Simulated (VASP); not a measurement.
# SrTe (strained rocksalt): a PBE single-point calculation in VASP

INCAR

```
GGA = PE
LREAL = .FALSE.
LASPH = .TRUE.
IBRION = -1
NSW = 0
ENCUT = 520
NBANDS = 15
EDIFF = 1E-7
ISMEAR = -1
LWAVE = .FALSE.
NELM = 120
ISIF = 2
LCHARG = .FALSE.
PREC = Accurate
SIGMA = 0.02
```

KPOINTS

```
KPOINTS created by Atomic Simulation Environment
0
Gamma
6 6 6
0 0 0
```

KPOINTS_OPT

```
special points
7
Reciprocal
0.0000000000 0.0000000000 0.0000000000 1
0.5000000000 0.0000000000 0.5000000000 1
0.6250000000 0.2500000000 0.6250000000 1
0.3750000000 0.3750000000 0.7500000000 1
0.5000000000 0.5000000000 0.5000000000 1
0.5000000000 0.2500000000 0.7500000000 1
0.5000000000 0.5000000000 0.0000000000 1
```

POSCAR

```
Sr Te
 1.0000000000000000
     0.0000000000000000    3.3527582051999998    3.3202364505999999
     3.3527582051999998    0.0000000000000000    3.3202364505999999
     3.3527582051999998    3.3527582051999998    0.0000000000000000
 Sr  Te
   1   1
Cartesian
  0.0000000000000000  0.0000000000000000  0.0000000000000000
  3.3527582052000007  3.3527582052000007  3.3202364506000008
```

VASP ran with the recommended PBE PAW datasets (16 valence electrons in the cell).

Command

```
mpirun -np 1 vasp_std
```

OSZICAR

```
N       E                     dE             d eps       ncg     rms          rms(c)
DAV:   1     0.648561315480E+02    0.64856E+02   -0.69042E+03   900   0.932E+02
DAV:   2    -0.439775951469E+01   -0.69254E+02   -0.64177E+02  1202   0.175E+02
DAV:   3    -0.822774239519E+01   -0.38300E+01   -0.38039E+01  1372   0.346E+01
DAV:   4    -0.835510322032E+01   -0.12736E+00   -0.12731E+00  1235   0.553E+00
DAV:   5    -0.835684931666E+01   -0.17461E-02   -0.17461E-02  1286   0.623E-01    0.148E+01
DAV:   6    -0.825926322439E+01    0.97586E-01   -0.13049E-01  1089   0.209E+00    0.881E+00
DAV:   7    -0.826388749388E+01   -0.46243E-02   -0.16554E-01  1117   0.256E+00    0.107E+00
DAV:   8    -0.826395680868E+01   -0.69315E-04   -0.21303E-02   956   0.702E-01    0.394E-01
DAV:   9    -0.826409029560E+01   -0.13349E-03   -0.88558E-04  1145   0.211E-01    0.193E-01
DAV:  10    -0.826432224349E+01   -0.23195E-03   -0.18114E-04   998   0.792E-02    0.471E-02
DAV:  11    -0.826433601745E+01   -0.13774E-04   -0.11863E-05  1223   0.181E-02    0.428E-02
DAV:  12    -0.826433879306E+01   -0.27756E-05   -0.11364E-05  1012   0.162E-02    0.282E-02
DAV:  13    -0.826433920640E+01   -0.41334E-06   -0.37333E-07  1222   0.363E-03    0.777E-03
DAV:  14    -0.826433929939E+01   -0.92989E-07   -0.64661E-08   779   0.128E-03
   1 F= -.82643393E+01 E0= -.82643393E+01  d E =-.195769E-11
       N       E                     dE             ncg
DAV:   1     0.393423834940E+03   -0.32848E+04      210
DAV:   2    -0.105171915770E+03   -0.49860E+03      287
DAV:   3    -0.130961035294E+03   -0.25789E+02      321
DAV:   4    -0.131681507556E+03   -0.72047E+00      261
DAV:   5    -0.131702058183E+03   -0.20551E-01      291
DAV:   6    -0.131702278967E+03   -0.22078E-03      282
DAV:   7    -0.131702281890E+03   -0.29234E-05      306
DAV:   8    -0.131702281923E+03   -0.32975E-07      219
```

From OUTCAR

```
k-points           NKPTS =     30   k-points in BZ     NKDIM =     30   number of bands    NBANDS=     15

   NELECT =      16.0000    total number of electrons

   dimension x,y,z NGX =    36 NGY =   36 NGZ =   36
   dimension x,y,z NGXF=    72 NGYF=   72 NGZF=   72

  energy-cutoff  :      520.00
  volume of cell :       74.65
      direct lattice vectors                 reciprocal lattice vectors
     0.000000000  3.352758205  3.320236451    -0.149130945  0.149130945  0.150591684
     3.352758205  0.000000000  3.320236451     0.149130945 -0.149130945  0.150591684
     3.352758205  3.352758205  0.000000000     0.149130945  0.149130945 -0.150591684

 k-points in reciprocal lattice and weights: KPOINTS created by Atomic Simulation Env
   0.00000000  0.00000000  0.00000000       0.005
   0.16666667 -0.00000000  0.00000000       0.037
   0.33333333  0.00000000  0.00000000       0.037
   0.50000000 -0.00000000  0.00000000       0.019
   0.16666667  0.16666667  0.00000000       0.009
   0.33333333  0.16666667  0.00000000       0.037
   0.50000000  0.16666667  0.00000000       0.037
  -0.33333333  0.16666667  0.00000000       0.037
   ...

 E-fermi :   3.2323

 k-point     1 :       0.0000    0.0000    0.0000
  band No.  band energies     occupation
      1     -31.9289      2.00000
      2     -13.9188      2.00000
      3     -13.9188      2.00000
      4     -13.9174      2.00000
      5      -7.1680      2.00000
      6       2.7758      2.00000
      7       2.7758      2.00000
      8       2.7859      2.00000
      9       5.5828      0.00000
     10       6.0373      0.00000
     11       6.0373      0.00000
     12       6.1015      0.00000
     13       6.6744      0.00000
     14       6.7188      0.00000
     15      10.2765      0.00000

 k-point     2 :       0.1667   -0.0000    0.0000
  band No.  band energies     occupation
      1     -31.9278      2.00000
      2     -13.9495      2.00000
      3     -13.9205      2.00000
      4     -13.9191      2.00000
      5      -7.0248      2.00000
      6       1.7558      2.00000
      7       2.4186      2.00000
      8       2.4245      2.00000
      9       5.9218      0.00000
     10       6.3922      0.00000
     11       6.4250      0.00000
     12       6.9644      0.00000
     13       7.3705      0.00000
     14       7.4277      0.00000
     15      11.0941      0.00000

 k-point     3 :       0.3333    0.0000    0.0000
  band No.  band energies     occupation
      1     -31.9258      2.00000
      2     -14.0098      2.00000
      3     -13.9238      2.00000
      4     -13.9214      2.00000
      5      -6.7162      2.00000
      6       0.4833      2.00000
      7       1.8964      2.00000
      8       1.8996      2.00000
      9       6.1876      0.00000
     10       7.2652      0.00000
     11       7.2802      0.00000
     12       8.3966      0.00000
     13       8.8769      0.00000
     14       8.9425      0.00000
     15      10.7917      0.00000

 k-point     4 :       0.5000   -0.0000    0.0000
  band No.  band energies     occupation
      1     -31.9248      2.00000
      2     -14.0392      2.00000
      3     -13.9254      2.00000
      4     -13.9225      2.00000
      5      -6.5475      2.00000
      6      -0.0259      2.00000
      7       1.6876      2.00000
      8       1.6895      2.00000
      9       6.6413      0.00000
     10       7.9216      0.00000
     11       8.0905      0.00000
     12       8.1127      0.00000
     13       9.3950      0.00000
     14       9.4852      0.00000
     15      10.5339      0.00000

 k-point     5 :       0.1667    0.1667    0.0000
  band No.  band energies     occupation
      1     -31.9275      2.00000
      2     -13.9452      2.00000
      3     -13.9273      2.00000
      4     -13.9273      2.00000
      5      -6.9898      2.00000
      6       1.5029      2.00000
      7       2.4674      2.00000
      8       2.4674      2.00000
      9       5.5388      0.00000
     10       6.2394      0.00000
     11       6.8693      0.00000
     12       6.9662      0.00000
     13       6.9662      0.00000
     14       8.6707      0.00000
     15      11.4008      0.00000

 k-point     6 :       0.3333    0.1667    0.0000
  band No.  band energies     occupation
      1     -31.9258      2.00000
      2     -13.9884      2.00000
      3     -13.9332      2.00000
      4     -13.9301      2.00000
      5      -6.7787      2.00000
      6       0.7634      2.00000
      7       1.9319      2.00000
      8       2.0997      2.00000
      9       5.5914      0.00000
     10       7.0241      0.00000
     11       7.4078      0.00000
     12       7.9801      0.00000
     13       8.0594      0.00000
     14       9.4884      0.00000
     15      10.9501      0.00000

 k-point     7 :       0.5000    0.1667    0.0000
  band No.  band energies     occupation
      1     -31.9244      2.00000
      2     -14.0223      2.00000
      3     -13.9376      2.00000
      4     -13.9323      2.00000
      5      -6.5919      2.00000
      6       0.2737      2.00000
      7       1.5306      2.00000
      8       1.7658      2.00000
      9       6.2978      0.00000
     10       7.7318      0.00000
     11       8.2574      0.00000
     12       8.2596      0.00000
     13       8.8002      0.00000
     14       9.2889      0.00000
     15      10.4707      0.00000

 k-point     8 :      -0.3333    0.1667    0.0000
  band No.  band energies     occupation
      1     -31.9248      2.00000
      2     -14.0133      2.00000
      3     -13.9431      2.00000
      4     -13.9256      2.00000
      5      -6.6303      2.00000
      6       0.3646      2.00000
      7       1.6359      2.00000
      8       1.7336      2.00000
      9       6.6958      0.00000
     10       7.3914      0.00000
     11       7.7122      0.00000
     12       8.1142      0.00000
     13       8.3674      0.00000
     14      10.4115      0.00000
     15      10.5118      0.00000

 k-point     9 :      -0.1667    0.1667    0.0000
  band No.  band energies     occupation
      1     -31.9265      2.00000
      2     -13.9760      2.00000
      3     -13.9351      2.00000
      4     -13.9196      2.00000
      5      -6.8517      2.00000
      6       1.0102      2.00000
      7       2.0231      2.00000
      8       2.1165      2.00000
      9       6.3905      0.00000
     10       6.5930      0.00000
     11       6.8057      0.00000
     12       7.2921      0.00000
     13       8.4781      0.00000
     14       8.7761      0.00000
     15      10.9417      0.00000

 k-point    10 :       0.3333    0.3333    0.0000
  band No.  band energies     occupation
      1     -31.9247      2.00000
      2     -13.9862      2.00000
      3     -13.9444      2.00000
      4     -13.9444      2.00000
      5      -6.7591      2.00000
      6       0.7374      2.00000
      7       2.1239      2.00000
      8       2.1239      2.00000
      9       4.7858      0.00000
     10       6.8682      0.00000
     11       7.3253      0.00000
     12       8.5457      0.00000
     13       8.5457      0.00000
     14       9.2336      0.00000
     15      11.5750      0.00000

 k-point    11 :       0.5000    0.3333    0.0000
  band No.  band energies     occupation
      1     -31.9236      2.00000
      2     -13.9968      2.00000
      3     -13.9586      2.00000
      4     -13.9461      2.00000
      5      -6.6786      2.00000
      6       0.7868      2.00000
      7       1.5672      2.00000
      8       1.9334      2.00000
      9       5.1260      0.00000
     10       7.4223      0.00000
     11       7.9450      0.00000
     12       8.4433      0.00000
     13       8.6562      0.00000
     14       8.8568      0.00000
     15      11.0001      0.00000

 k-point    12 :      -0.3333    0.3333    0.0000
  band No.  band energies     occupation
      1     -31.9237      2.00000
      2     -13.9923      2.00000
      3     -13.9763      2.00000
      4     -13.9368      2.00000
      5      -6.6124      2.00000
      6       0.7221      2.00000
      7       1.1777      2.00000
      8       1.7480      2.00000
      9       6.1885      0.00000
     10       7.7850      0.00000
     11       7.8429      0.00000
     12       7.9912      0.00000
     13       9.1006      0.00000
     14       9.1261      0.00000
     15      11.0377      0.00000

 k-point    13 :       0.5000    0.5000    0.0000
  band No.  band energies     occupation
      1     -31.9232      2.00000
      2     -13.9999      2.00000
      3     -13.9530      2.00000
      4     -13.9530      2.00000
      5      -6.7211      2.00000
      6       0.8357      2.00000
      7       2.0239      2.00000
      8       2.0239      2.00000
      9       4.4979      0.00000
     10       6.6372      0.00000
     11       7.6016      0.00000
     12       8.8573      0.00000
     13       8.8956      0.00000
     14       8.8956      0.00000
     15      11.3443      0.00000

 ...

  Total        0.1858770      0.1858770      0.5098982      0.0000000      0.0000000      0.0000000
  in kB        3.9896308      3.9896308     10.9443661      0.0000000      0.0000000      0.0000000
  external PRESSURE =       6.3078759 kB  Pullay stress =       0.0000000 kB

 POSITION                                       TOTAL-FORCE (eV/Angst)
 -----------------------------------------------------------------------------------
      0.00000      0.00000      0.00000         0.000000      0.000000     -0.000000
      3.35276      3.35276      3.32024         0.000000      0.000000      0.000000
 -----------------------------------------------------------------------------------
    total drift:                                0.000000      0.000000      0.000000

  FREE ENERGIE OF THE ION-ELECTRON SYSTEM (eV)
  ---------------------------------------------------
  free  energy   TOTEN  =        -8.2643392994 eV

  energy  without entropy=       -8.2643392994  energy(sigma->0) =       -8.26433930
```

```json
{
 "gap between bands v and c": "1.71 eV",
 "least direct gap": "2.44 eV",
 "pressure": "0.6 GPa"
}
```

Band v is the last that the valence electrons fill when counted band by band, and c is the next.

The run took about 35 s on one core of a shared host (Intel Xeon Platinum 8488C) and held 0.23 GiB at most.
